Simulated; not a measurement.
Energy ranking of Zn2O structures

Computed with DFT PBE, scalar-relativistic, plane waves, PAW. All cells share a 420 eV cutoff and Γ-centred k meshes spaced at most about 0.3 Å⁻¹ (about 0.25 or finer for metals, 2π included). No spin polarisation.

Formation energies are uncorrected and refer to the elements' standard structures at the same level (O₂ as a molecule).

Temperature and zero-point effects are left out. The comparison covers the computed candidates alone. The k mesh leaves some 4 meV/atom of noise in the energy of each metallic cell. Kohn–Sham gaps at this level usually fall short of measured ones.

Invented guesses were relaxed alike, and ends that match in structure were merged. ΔE counts from the first row. Coordination counts O atoms around Zn (those within 1.25 times the shortest such distance or 1.15 times the sum of covalent radii, 1.27 where that leaves under three; the shortest distance is added where it exceeds 1.18 times the sum of covalent radii; a slash parts the counts of unlike sites). The ends were matched against large subsets of the Crystallography Open Database and the Materials Project, so a missing match doesn't prove that a structure is unreported.

```tsv
#	reached from	type and space group	atoms	Å³/atom	coordination	ΔE (meV/atom)	gap on mesh (eV)	in databases
1	a cell proposed by chemical analogy	P3m1 (No. 156)	6	13.9	Zn 1/1 from 3.0 Å/3/4	0	0.00	no match
2	a cell proposed by chemical analogy	anti-cadmium iodide, P-3m1 (No. 164)	3	12.2	Zn 3	75	0.00	no match
3	MgGa2 type (P6_3/mmc)	P6_3/mmc (No. 194)	6	12.2	Zn 3	116	0.00	no match
4	random cell	R-3m (No. 166)	3	13.5	Zn 3	125	0.00	no match
5	a cell proposed by chemical analogy	anti-cadmium chloride, R-3m (No. 166)	3	12.3	Zn 3	140	0.00	no match
6	anti-anatase type (I4_1/amd)	I4_1/amd (No. 141)	6	13.1	Zn 1	213	0.00	no match
7	ThSi2 type (I4_1/amd)	I4_1/amd (No. 141)	6	12.2	Zn 4 from 2.3 Å	388	0.00	no match
8	cubic Laves (C15) type (Fd-3m)	Fd-3m (No. 227)	6	13.2	Zn 6 from 2.8 Å	1068	0.92	no match
```

The lowest: Space group P3m1 (No. 156), trigonal, a = 3.169 Å, c = 9.570 Å. Around Zn on its first site lie 4 O at 1.95–1.99 Å and 12 Zn at 3.17–3.36 Å; Zn on its second site is surrounded by 3 O at 2.02 Å, 3 Zn at 2.81 Å and 6 Zn at 3.17 Å; Zn on its third site has 1 O at 1.96 Å and 3 Zn at 2.62 Å; Zn on its fourth site has 3 Zn at 2.62 Å, 3 Zn at 2.81 Å, 1 O at 3.00 Å and 6 Zn at 3.17 Å; O on its first site has 4 Zn at 1.96–1.99 Å; 1 more site not described. Its energy over the elements is −0.82 eV/atom. A negative formation energy is needed for stability but isn't enough: competing phases decide. An observed structure of this formula, if there is one, may be missing.

```cif
data_structure
_symmetry_space_group_name_H-M 'P3m1'
_symmetry_Int_Tables_number 156
_cell_length_a 3.1692
_cell_length_b 3.1692
_cell_length_c 9.5705
_cell_angle_alpha 90.000
_cell_angle_beta 90.000
_cell_angle_gamma 120.000
_cell_volume 83.25
loop_
_atom_site_label
_atom_site_type_symbol
_atom_site_symmetry_multiplicity
_atom_site_Wyckoff_symbol
_atom_site_fract_x
_atom_site_fract_y
_atom_site_fract_z
_atom_site_occupancy
Zn1 Zn 1 b 0.33333 0.66667 0.27328 1
Zn2 Zn 1 c 0.66667 0.33333 0.56788 1
Zn3 Zn 1 a 0.00000 0.00000 0.98741 1
Zn4 Zn 1 b 0.33333 0.66667 0.79113 1
O1 O 1 a 0.00000 0.00000 0.19188 1
O2 O 1 b 0.33333 0.66667 0.47742 1
```

The second: Space group P-3m1 (No. 164), trigonal, a = 3.021 Å, c = 4.627 Å. Zn is surrounded by 3 O at 2.18 Å, 3 Zn at 2.67 Å and 9 Zn at 3.02–3.14 Å; O has 6 Zn at 2.18 Å. Counting O atoms around Zn, the first has Zn 1/1 from 3.0 Å/3/4 and the second has Zn 3. Cells relaxed within their symmetry can be saddle points.

```xyz
3
Lattice="3.0215 0.0000 0.0000 -1.5107 2.6167 0.0000 0.0000 0.0000 4.6265" Properties=species:S:1:pos:R:3 pbc="T T T"
Zn    1.5107    0.8722    3.3211
Zn    0.0000    1.7444    1.3055
O     0.0000    0.0000    0.0000
```

Some structure types and database cells were kept out of the candidates from the start, so a known form may be missing.
